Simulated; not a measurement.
Input

```yaml
crystal:
  lattice:
    - [-3.3671476316, 2.7602448602, 2.4931697741]
    - [2.7602448602, -3.3671476316, 2.4931697741]
    - [6.1939644502, 6.1939644502, -3.6047133114]
  atoms:
    - { symbol: Rb, position: [0.9563079334, 0.0436920666, 1.0] }
    - { symbol: Rb, position: [0.7936920666, 0.2063079334, 0.5] }
hamiltonian:
  xc: lda
  pseudopotentials:
    kind: paw
    paw:
      Rb: "pseudopotentials/Rb.paw"
basis:
  ecutwfc: 420
  fft_grid_basis: typed
kpoints:
  mp_grid: { grid: [10, 10, 5], shift: [0, 0, 0] }
magnetization:
  spin_polarized: false
scf:
  occupations: { method: fermi_dirac, width: 0.1 }
  lower_state_search: "off"
output:
  stress: true
```

Terminal output

```
Warning: the record states the generating functional pbe (its physics header spells it `PBE`), which answers neither for hamiltonian.xc's functional nor for the lda family's — results may be inconsistent (PPs are generated against a specific XC)
Engine: dft, aarch64-unknown-linux-gnu
Pseudopotentials: kind: paw
Pseudopotential: Rb, paw, valence charge 9, recommended cutoff 420 eV (normal) 
Functional definition: SPW92
  exchange = slater_x
  correlation = pw_c
Crystal: 2 atoms, lattice volume = 175.841 Å³
Basis set: ecut = 420 eV, 3449 PW (Γ)
Bands: 13, of which v1, the nominal top of the filled ones, is band 9 counted from 1 (8 counted from 0)
Symmetry: 4 space group operations
Space group: C2/c (ITA 15), of the structure as read, at distance tolerance 5.6e-5 Å
k-points: 141 of 500
Non-local potential: Rb, projectors of the file, l = 0: 3, l = 1: 2, l = 2: 2
PAW form: soft (Blöchl's): semilocal exchange-correlation on the pseudo side does not see the compensation charge
PAW frozen core: Rb, regenerated for the run's functional, and the local potential with it (the file was generated under x = pbe(κ = 0.804, μ = 0.2195149727645171), c = pbe(β = 0.06672455060314922))
PAW one-centre angular grid: Rb, 110 points (default); XC on 64 Gauss nodes
Initial density: superposition of atomic densities (neutral atoms: chi_scale 0, normalization atom), corrected by the library's trained network
Initial wavefunctions: pseudopotential atomic-orbital guess
Functional: x = slater, c = lda
SCF iter   1: F=—  HF=-6341.520634 eV  |F-HF|=—  |Δ(HF+E_count)|=         —  Δρ=2.61e-3  dr2=4.73e-3  ethr=1.77e-3  ⟨swp⟩=7.4  Hψ=12189  notcnv=0
SCF iter   2: F=—  HF=-6341.520238 eV  |F-HF|=—  |Δ(HF+E_count)|=   3.96e-4  Δρ=1.35e-3  dr2=1.39e-3  ethr=2.63e-5  ⟨swp⟩=1.8  Hψ=3646  notcnv=0
SCF iter   3: F=—  HF=-6341.520359 eV  |F-HF|=—  |Δ(HF+E_count)|=   1.21e-4  Δρ=1.74e-4  dr2=7.58e-5  ethr=7.70e-6  ⟨swp⟩=2.5  Hψ=3246  notcnv=0
SCF iter   4: F=—  HF=-6341.520391 eV  |F-HF|=—  |Δ(HF+E_count)|=   3.17e-5  Δρ=1.01e-4  dr2=1.92e-5  ethr=4.21e-7  ⟨swp⟩=2.0  Hψ=3115  notcnv=0
SCF iter   5: F=—  HF=-6341.520393 eV  |F-HF|=—  |Δ(HF+E_count)|=   1.82e-6  Δρ=4.21e-5  dr2=5.06e-6  ethr=1.06e-7  ⟨swp⟩=2.0  Hψ=2725  notcnv=0
SCF iter   6: F=—  HF=-6341.520392 eV  |F-HF|=—  |Δ(HF+E_count)|=   5.05e-7  Δρ=6.63e-6  dr2=1.95e-7  ethr=2.81e-8  ⟨swp⟩=2.7  Hψ=2772  notcnv=0
SCF iter   7: F=-6341.520392 eV  HF=-6341.520392 eV  |F-HF|=5.33e-9  |Δ(HF+E_count)|=   4.02e-8  Δρ=1.54e-6  dr2=1.11e-8  ethr=5.56e-10  ⟨swp⟩=4.7  Hψ=6479  notcnv=0
SCF 1 converged in 7 iterations: F = -6341.520392 eV  dr2 = 1.11e-8
SCF converged after 7 iterations
Free energy (F): -6341.520392 eV
Harris-Foulkes:  -6341.520392 eV  (|F-HF|=5.33e-9)
Internal energy: -6341.460812 eV  (E = F + TS)
E sigma→0 (E₀):  -6341.490602 eV
Entropy (-TS):   -0.059580 eV (-29.790 meV/atom)
Fermi energy:    1.852736 eV
--- Per-component energies (eV) ---
  E_band       = -238.298215
  E_kinetic    = 381.840783
  E_local      = -1412.528053  (includes V_loc(G=0)·N_el)
  E_nonlocal   = 355.884079
  E_hartree    = 392.331161
  E_xc         = -254.726574
  E_vxc        = -268.325329  (∫ρ·V_xc dr)
  E_paw        = -5047.293607  (= ΣΔE_a)
  E_vpaw       = -79.832569  (= ΣTr[D̂ρ^β])
  E_aug_tail   = -0.000003  (compensation charges beyond the density's cutoff)
  E_ewald      = -757.511117
  E_core_change = 0.542518  (= ΣΔE_core)
  E_smearing   = -0.059580  (= −TS)
  E_closure    = -0.000000  (closes the sum)
  Σ components = -6341.520392   (vs F -6341.520392, Δ=0.00e0)
--- Stress (GPa, compression-positive) ---
       -0.320324       0.019124       0.005505
        0.019124      -0.320324       0.005505
        0.005505       0.005505      -0.357303
  P = ⅓ Tr σ = -0.3327 GPa (-3.327 kbar)
```

Run time: the run behind this (2 atoms in its input) took 6.4 s of wall time on 2 threads (processor not recorded). The program was a development build.
